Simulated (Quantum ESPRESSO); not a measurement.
# Ta(100) under a row of overlayers, part 4 of 8

Aim: how a monolayer of each of several elements shifts the work function of Ta(100).

Quantum ESPRESSO 7.5; plane-wave DFT, PBE, GBRV ultrasoft pseudopotentials.

So far. Step 5 (Projected density of states, clean face): The atomic orbitals miss 0.1 % of the occupied states; for empty states the projections can miss much more. Step 6 (Relaxing the ions, H overlayer): The relaxation lowers the energy by 57 meV an atom. On the free atoms the largest force ends at 0.021 eV/Å.

## Step 7: SCF with pw.x, H overlayer

H.esm.in

```
&control
  prefix = 'H.esm'
  outdir = './out'
  pseudo_dir = './pseudo'
  calculation = 'scf'
  tprnfor = .true.
/
&system
  ibrav = 0
  nat = 6
  ntyp = 2
  ecutwfc = 40
  ecutrho = 200
  occupations = 'smearing'
  smearing = 'mv'
  degauss = 0.02
  assume_isolated = 'esm'
  esm_bc = 'bc1'
/
&electrons
  conv_thr = 1e-07
  mixing_beta = 0.4
  electron_maxstep = 120
  mixing_mode = 'local-TF'
/
ATOMIC_SPECIES
  Ta  180.9479  ta_pbe_v1.uspp.F.UPF
  H   1.0080  h_pbe_v1.4.uspp.F.UPF
CELL_PARAMETERS angstrom
  3.31000000000000 0.00000000000000 0.00000000000000
  0.00000000000000 3.31000000000000 0.00000000000000
  0.00000000000000 0.00000000000000 25.62000000000000
ATOMIC_POSITIONS crystal
  Ta  0.000000000000 0.000000000000 -0.136310630200
  Ta  0.500000000000 0.500000000000 -0.071712659800
  Ta  0.000000000000 0.000000000000 -0.007114689500
  Ta  0.500000000000 0.500000000000 0.059167639300
  Ta  0.000000000000 0.000000000000 0.115284434600
  H   0.500000000000 0.500000000000 0.136310630200
K_POINTS automatic
  8 8 1 0 0 0
```

The run is started by

```console
OMP_NUM_THREADS=1 mpirun -n 4 pw.x -nk 4 -in H.esm.in > H.esm.out
```

The program printed:

```text
[banner, memory and clock lines left out]
Program PWSCF v.7.5 starts
[citation notice left out]

[...]
Message from routine setup:
[...]
bravais-lattice index     =            0
     lattice parameter (alat)  =       6.2550  a.u.
     unit-cell volume          =    1894.2257 (a.u.)^3
     number of atoms/cell      =            6
     number of atomic types    =            2
     number of electrons       =        66.00
     number of Kohn-Sham states=           40
     kinetic-energy cutoff     =      40.0000  Ry
     charge density cutoff     =     200.0000  Ry
     scf convergence threshold =      1.0E-07
     mixing beta               =       0.4000
     number of iterations used =            8  local-TF  mixing
     Exchange-correlation=  SLA  PW   PBX  PBC
                           (   1   4   3   4   0   0   0)

     Effective Screening Medium Method
     Boundary Conditions: Vacuum-Slab-Vacuum
     total charge in unit cell        =   0.0000
     grid points for fit at edges     =        4

[...]
PseudoPot. # 1 for Ta read from file:
     ./pseudo/ta_pbe_v1.uspp.F.UPF
     Pseudo is Ultrasoft + core correction, Zval = 13.0
     Generated by new atomic code, or converted to UPF format
     Using radial grid of  921 points,  7 beta functions with:
                l(1) =   0
                l(2) =   0
                l(3) =   1
                l(4) =   1
                l(5) =   2
                l(6) =   2
                l(7) =   3
     Q(r) pseudized with  6 coefficients,  rinner =    1.300   1.300   1.300
                                                       1.300   1.300   1.300
                                                       1.300

     PseudoPot. # 2 for H  read from file:
     ./pseudo/h_pbe_v1.4.uspp.F.UPF
     Pseudo is Ultrasoft, Zval =  1.0
     Generated by new atomic code, or converted to UPF format
     Using radial grid of  615 points,  2 beta functions with:
                l(1) =   0
                l(2) =   0
     Q(r) pseudized with  8 coefficients,  rinner =    0.700

     atomic species   valence    mass     pseudopotential
     Ta               13.00   180.94790     Ta( 1.00)
     H                 1.00     1.00800     H ( 1.00)

      8 Sym. Ops. (no inversion) found

[...]
number of k points=    15  Marzari-Vanderbilt smearing, width (Ry)=  0.0200
[...]
Dense  grid:    90381 G-vectors     FFT dimensions: (  30,  30, 225)

     Smooth grid:    64803 G-vectors     FFT dimensions: (  25,  25, 200)

     Initial potential from superposition of free atoms

     starting charge      65.9944, renormalised to      66.0000

     negative rho (up, down):  4.691E-01 0.000E+00
     Starting wfcs are   66 randomized atomic wfcs

     per-process dynamical memory:    85.7 Mb

     Self-consistent Calculation

     iteration #  1     ecut=    40.00 Ry     beta= 0.40
     Davidson diagonalization with overlap
     ethr =  1.00E-02,  avg # of iterations =  1.1

     negative rho (up, down):  4.738E-01 0.000E+00

     total energy              =    -710.31282058 Ry
     estimated scf accuracy    <       3.95741528 Ry

     iteration #  2     ecut=    40.00 Ry     beta= 0.40
[...]
negative rho (up, down):  4.877E-01 0.000E+00

[...]
total energy              =    -709.96082001 Ry
     estimated scf accuracy    <       2.23499054 Ry

     iteration #  3     ecut=    40.00 Ry     beta= 0.40
[...]
negative rho (up, down):  4.803E-01 0.000E+00

[...]
total energy              =    -710.09545276 Ry
     estimated scf accuracy    <       1.10099216 Ry

     iteration #  4     ecut=    40.00 Ry     beta= 0.40
[...]
negative rho (up, down):  4.854E-01 0.000E+00

[...]
total energy              =    -710.21120679 Ry
     estimated scf accuracy    <       0.80445673 Ry

     iteration #  5     ecut=    40.00 Ry     beta= 0.40
[...]
negative rho (up, down):  4.837E-01 0.000E+00

[...]
total energy              =    -710.24360380 Ry
     estimated scf accuracy    <       0.14793342 Ry

     iteration #  6     ecut=    40.00 Ry     beta= 0.40
[...]
c_bands:  1 eigenvalues not converged
[...]
negative rho (up, down):  4.821E-01 0.000E+00

[...]
total energy              =    -710.32232481 Ry
     estimated scf accuracy    <       0.04989297 Ry

[...]
iteration # 35     ecut=    40.00 Ry     beta= 0.40
[...]
negative rho (up, down):  4.879E-01 0.000E+00

[...]
total energy              =    -710.32621400 Ry
     estimated scf accuracy    <       0.00000095 Ry

     iteration # 36     ecut=    40.00 Ry     beta= 0.40
[...]
negative rho (up, down):  4.879E-01 0.000E+00

[...]
total energy              =    -710.32620697 Ry
     estimated scf accuracy    <       0.00000075 Ry

     iteration # 37     ecut=    40.00 Ry     beta= 0.40
[...]
negative rho (up, down):  4.879E-01 0.000E+00

[...]
total energy              =    -710.32620335 Ry
     estimated scf accuracy    <       0.00000025 Ry

     iteration # 38     ecut=    40.00 Ry     beta= 0.40
[...]
negative rho (up, down):  4.880E-01 0.000E+00

[...]
End of self-consistent calculation

          k = 0.0000 0.0000 0.0000 (  8049 PWs)   bands (ev):

   -72.0654 -71.9261 -71.2047 -71.0408 -70.9252 -38.5936 -38.5192 -38.4207
   -38.4207 -38.4126 -38.4126 -37.9309 -37.7451 -37.7451 -37.5845 -37.3657
   -37.3657 -37.2998 -37.1724 -37.1724 -12.2529 -10.7486  -8.9276  -7.7363
    -7.6067  -7.1229  -6.8474  -5.1095  -4.3863  -3.8680  -3.4073  -3.3520
    -3.3519  -3.2645  -3.2643  -2.7972  -2.7970  -2.7966  -2.5531  -1.3579

          k = 0.0000 0.1250 0.0000 (  8071 PWs)   bands (ev):

   -72.0641 -71.9241 -71.2007 -71.0419 -70.9263 -38.5976 -38.5363 -38.4590
   -38.4496 -38.4073 -38.4013 -37.9173 -37.8194 -37.7292 -37.5241 -37.4161
   -37.3734 -37.2597 -37.1962 -37.1957 -11.9616 -10.4799  -8.7811  -7.5441
    -7.4397  -7.0237  -6.6321  -5.1777  -4.5023  -4.0826  -3.9632  -3.7929
    -3.6458  -3.2277  -3.1593  -3.1143  -2.9205  -1.9594  -1.8828  -1.8564

[...]
the Fermi energy is    -3.7964 ev

!    total energy              =    -710.32619062 Ry
     estimated scf accuracy    <       0.00000008 Ry
     smearing contrib. (-TS)   =      -0.00104134 Ry
     internal energy E=F+TS    =    -710.32514928 Ry

     The total energy is F=E-TS. E is the sum of the following terms:
     one-electron contribution =    7127.93297114 Ry
     hartree contribution      =   -3586.10010840 Ry
     xc contribution           =    -211.66387931 Ry
     ewald contribution        =   -4040.49413271 Ry

     convergence has been achieved in  38 iterations

     negative rho (up, down):  4.880E-01 0.000E+00

     Forces acting on atoms (cartesian axes, Ry/au):

     atom    1 type  1   force =     0.00000000    0.00000000    0.05661623
     atom    2 type  1   force =     0.00000000    0.00000000   -0.05516581
     atom    3 type  1   force =     0.00000000    0.00000000   -0.00188975
     atom    4 type  1   force =     0.00000000    0.00000000    0.00070788
     atom    5 type  1   force =     0.00000000    0.00000000   -0.00017688
     atom    6 type  2   force =     0.00000000    0.00000000   -0.00013336

     Total force =     0.079075     Total SCF correction =     0.001097

[...]
```

The job ended after 2 min (4 MPI ranks of Arm Neoverse V1, shared host; peak memory 0.98 GiB).

This step gave:

| Property | Result |
| --- | --- |
| free energy | -9664.4802 eV |
| Fermi energy | -3.796 eV |
| vacuum line at the lower end of the cell, over the Fermi level | 3.973 eV |
| vacuum line at the upper end of the cell, over the Fermi level | 3.620 eV |

The potential energy, planar mean oscillates, so the rows of the table below give means over windows of 1.59 Å about each position, cut where the curve ends. Its maxima inside the range that stand out by 2 % of the span (Å: eV): -1.8: -4.83, -0.2: -4.88, 1.4: -5.06, 3.0: -6.25. Its minima: -2.7: -6.12, -1.0: -6.13, 0.7: -5.90, 2.3: -8.16, 3.4: -7.05.

Electrostatic potential energy of an electron; zero at the Fermi level. The potential energy, planar mean by z; means over each step:

| z (Å) | potential energy, planar mean (eV) |
| --- | --- |
| -11.96 | 3.97 |
| -10.37 | 3.97 |
| -8.78 | 3.97 |
| -7.19 | 3.94 |
| -5.60 | 3.19 |
| -4.01 | -3.45 |
| -2.42 | -5.49 |
| -0.83 | -5.49 |
| 0.76 | -5.45 |
| 2.35 | -6.87 |
| 3.94 | -2.38 |
| 5.53 | 3.30 |
| 7.12 | 3.61 |
| 8.71 | 3.62 |
| 10.30 | 3.62 |
| 11.89 | 3.62 |

The covered face stands at 3.62 eV against 3.75 eV when clean.

Inside the slab this potential holds the local part of the pseudopotentials, which can be repulsive at the nuclei; only its value in the vacuum has a meaning of its own.

## Step 8: Projections on atomic orbitals, H overlayer

H.pdos.in

```
&projwfc
  prefix = 'H.esm'
  outdir = './out'
  filpdos = 'H.pdos'
  Emin = -11.796
  Emax = 0.204
  DeltaE = 0.1
  ngauss = 0
  degauss = 0.01
/
```

The run is started by

```console
OMP_NUM_THREADS=1 mpirun -n 4 projwfc.x -in H.pdos.in > H.pdos.out
```

The program printed:

```text
[banner, memory and clock lines left out]
Program PROJWFC v.7.5 starts

          URL

     ./out/H.esm.save/

     IMPORTANT: XC functional enforced from input :
     Exchange-correlation= PBE
                           (   1   4   3   4   0   0   0)
     Any further DFT definition will be discarded
     Please, verify this is what you really want

     negative rho (up, down):  4.880E-01 0.000E+00

     Gaussian broadening (read from input): ngauss,degauss=   0    0.010000

     Calling projwave ....
     one sub-group per band group will be used

     linear algebra parallelized on   4 procs

  Problem Sizes
  natomwfc =           66
  nx       =           33
  nbnd     =           40
  nkstot   =           15
  npwx     =         2104
  nkb      =          127

     Atomic states used for projection
     (read from pseudopotential files):

     state #   1: atom   1 (Ta ), wfc  1 (l=0 m= 1)
     state #   2: atom   1 (Ta ), wfc  2 (l=1 m= 1)
     state #   3: atom   1 (Ta ), wfc  2 (l=1 m= 2)
     state #   4: atom   1 (Ta ), wfc  2 (l=1 m= 3)
     state #   5: atom   1 (Ta ), wfc  3 (l=2 m= 1)
     state #   6: atom   1 (Ta ), wfc  3 (l=2 m= 2)
     state #   7: atom   1 (Ta ), wfc  3 (l=2 m= 3)
     state #   8: atom   1 (Ta ), wfc  3 (l=2 m= 4)
     state #   9: atom   1 (Ta ), wfc  3 (l=2 m= 5)
     state #  10: atom   1 (Ta ), wfc  4 (l=0 m= 1)
     state #  11: atom   1 (Ta ), wfc  5 (l=1 m= 1)
     state #  12: atom   1 (Ta ), wfc  5 (l=1 m= 2)
     state #  13: atom   1 (Ta ), wfc  5 (l=1 m= 3)
     state #  14: atom   2 (Ta ), wfc  1 (l=0 m= 1)
     state #  15: atom   2 (Ta ), wfc  2 (l=1 m= 1)
     state #  16: atom   2 (Ta ), wfc  2 (l=1 m= 2)
     state #  17: atom   2 (Ta ), wfc  2 (l=1 m= 3)
     state #  18: atom   2 (Ta ), wfc  3 (l=2 m= 1)
     state #  19: atom   2 (Ta ), wfc  3 (l=2 m= 2)
     state #  20: atom   2 (Ta ), wfc  3 (l=2 m= 3)
     state #  21: atom   2 (Ta ), wfc  3 (l=2 m= 4)
     state #  22: atom   2 (Ta ), wfc  3 (l=2 m= 5)
     state #  23: atom   2 (Ta ), wfc  4 (l=0 m= 1)
     state #  24: atom   2 (Ta ), wfc  5 (l=1 m= 1)
     state #  25: atom   2 (Ta ), wfc  5 (l=1 m= 2)
     state #  26: atom   2 (Ta ), wfc  5 (l=1 m= 3)
     state #  27: atom   3 (Ta ), wfc  1 (l=0 m= 1)
     state #  28: atom   3 (Ta ), wfc  2 (l=1 m= 1)
     state #  29: atom   3 (Ta ), wfc  2 (l=1 m= 2)
     state #  30: atom   3 (Ta ), wfc  2 (l=1 m= 3)
     state #  31: atom   3 (Ta ), wfc  3 (l=2 m= 1)
     state #  32: atom   3 (Ta ), wfc  3 (l=2 m= 2)
     state #  33: atom   3 (Ta ), wfc  3 (l=2 m= 3)
     state #  34: atom   3 (Ta ), wfc  3 (l=2 m= 4)
     state #  35: atom   3 (Ta ), wfc  3 (l=2 m= 5)
     state #  36: atom   3 (Ta ), wfc  4 (l=0 m= 1)
     state #  37: atom   3 (Ta ), wfc  5 (l=1 m= 1)
     state #  38: atom   3 (Ta ), wfc  5 (l=1 m= 2)
     state #  39: atom   3 (Ta ), wfc  5 (l=1 m= 3)
     state #  40: atom   4 (Ta ), wfc  1 (l=0 m= 1)
     state #  41: atom   4 (Ta ), wfc  2 (l=1 m= 1)
     state #  42: atom   4 (Ta ), wfc  2 (l=1 m= 2)
     state #  43: atom   4 (Ta ), wfc  2 (l=1 m= 3)
     state #  44: atom   4 (Ta ), wfc  3 (l=2 m= 1)
     state #  45: atom   4 (Ta ), wfc  3 (l=2 m= 2)
     state #  46: atom   4 (Ta ), wfc  3 (l=2 m= 3)
     state #  47: atom   4 (Ta ), wfc  3 (l=2 m= 4)
     state #  48: atom   4 (Ta ), wfc  3 (l=2 m= 5)
     state #  49: atom   4 (Ta ), wfc  4 (l=0 m= 1)
     state #  50: atom   4 (Ta ), wfc  5 (l=1 m= 1)
     state #  51: atom   4 (Ta ), wfc  5 (l=1 m= 2)
     state #  52: atom   4 (Ta ), wfc  5 (l=1 m= 3)
     state #  53: atom   5 (Ta ), wfc  1 (l=0 m= 1)
     state #  54: atom   5 (Ta ), wfc  2 (l=1 m= 1)
     state #  55: atom   5 (Ta ), wfc  2 (l=1 m= 2)
     state #  56: atom   5 (Ta ), wfc  2 (l=1 m= 3)
     state #  57: atom   5 (Ta ), wfc  3 (l=2 m= 1)
     state #  58: atom   5 (Ta ), wfc  3 (l=2 m= 2)
     state #  59: atom   5 (Ta ), wfc  3 (l=2 m= 3)
     state #  60: atom   5 (Ta ), wfc  3 (l=2 m= 4)
     state #  61: atom   5 (Ta ), wfc  3 (l=2 m= 5)
     state #  62: atom   5 (Ta ), wfc  4 (l=0 m= 1)
     state #  63: atom   5 (Ta ), wfc  5 (l=1 m= 1)
     state #  64: atom   5 (Ta ), wfc  5 (l=1 m= 2)
     state #  65: atom   5 (Ta ), wfc  5 (l=1 m= 3)
     state #  66: atom   6 (H  ), wfc  1 (l=0 m= 1)

[... projections of each state ...]
Lowdin Charges:

     Atom #   1: total charge =  12.8814, s =  2.4382,
     Atom #   1: total charge =  12.8814, p =  6.7955, pz=  2.1960, px=  2.2997, py=  2.2997,
     Atom #   1: total charge =  12.8814, d =  3.6478, dz2=  0.7477, dxz=  0.7079, dyz=  0.7079, dx2-y2=  0.7355, dxy=  0.7488,
     Atom #   2: total charge =  13.1177, s =  2.2983,
     Atom #   2: total charge =  13.1177, p =  7.0027, pz=  2.3545, px=  2.3241, py=  2.3241,
     Atom #   2: total charge =  13.1177, d =  3.8167, dz2=  0.6588, dxz=  0.8611, dyz=  0.8611, dx2-y2=  0.6094, dxy=  0.8263,
     Atom #   3: total charge =  12.9438, s =  2.2801,
     Atom #   3: total charge =  12.9438, p =  6.9086, pz=  2.3140, px=  2.2973, py=  2.2973,
     Atom #   3: total charge =  12.9438, d =  3.7550, dz2=  0.6200, dxz=  0.7896, dyz=  0.7896, dx2-y2=  0.7226, dxy=  0.8331,
     Atom #   4: total charge =  13.2121, s =  2.2805,
     Atom #   4: total charge =  13.2121, p =  6.9580, pz=  2.3314, px=  2.3133, py=  2.3133,
     Atom #   4: total charge =  13.2121, d =  3.9736, dz2=  0.6330, dxz=  0.9233, dyz=  0.9233, dx2-y2=  0.6098, dxy=  0.8841,
     Atom #   5: total charge =  12.9167, s =  2.3696,
     Atom #   5: total charge =  12.9167, p =  6.7398, pz=  2.1970, px=  2.2714, py=  2.2714,
     Atom #   5: total charge =  12.9167, d =  3.8073, dz2=  0.7749, dxz=  0.7275, dyz=  0.7275, dx2-y2=  0.7551, dxy=  0.8223,
     Atom #   6: total charge =   0.8737, s =  0.8737,
     Atom #   6: total charge =   0.8737, p =  0.0000, pz=  0.0000, px=  0.0000, py=  0.0000,
     Atom #   6: total charge =   0.8737, d =  0.0000, dz2=  0.0000, dxz=  0.0000, dyz=  0.0000, dx2-y2=  0.0000, dxy=  0.0000,
     Spilling Parameter:   0.0008

Note: The following floating-point exceptions are signalling: IEEE_DIVIDE_BY_ZERO IEEE_UNDERFLOW_FLAG
Note: The following floating-point exceptions are signalling: IEEE_DIVIDE_BY_ZERO IEEE_UNDERFLOW_FLAG
Note: The following floating-point exceptions are signalling: IEEE_DIVIDE_BY_ZERO IEEE_UNDERFLOW_FLAG
Note: The following floating-point exceptions are signalling: IEEE_DIVIDE_BY_ZERO IEEE_UNDERFLOW_FLAG
```

Wall time 1.6 s (4 MPI ranks); peak memory 0.16 GiB.

Read from the output:

| Item | Value |
| --- | --- |
| spilling of the projection | 8.00e-4 |

Projected DOS an atom over height of the atomic layer and energy from the Fermi level. Columns are the atomic layers from the bottom up.

Ten even steps from '_' (0.00 states/eV) to '@' (2.46 states/eV), each cell a mean:
```
@@::::::**__
@@----::@@__
++----::**__
**==--::==__
**++**==++__
##**####**__
++**++**==__
::--::::::__
::--......__
--==--====__
--======--__
..::--==::__
..::::::..__
..........__
__......____
____________
____________
______::----
____________
____________
____________
____________
```
Columns: height of the atomic layer (Å) from -3.49 to 3.49 (not evenly spaced); rows upwards: energy from the Fermi level (eV) from -8.00 to 0.900.

The atomic orbitals miss 0.1 % of the occupied states; for empty states the projections can miss much more.

[end of part 4 of 8]

[Logs are printed without paths, hosts, clocks, repeated set-up lines and the standing remarks that a program may print on its own settings, such as how far it seeks lower states.]

[Hosts, paths, dates, database ids (printed as entryN), source tags and the programs' standing remarks are cut or masked in the printed files.]

[Maps of the electrostatic potential energy from the unnamed code leave out the sawtooth potential of an applied field or a dipole correction, so their vacuum need not be flat; planar profiles and work functions include it.]
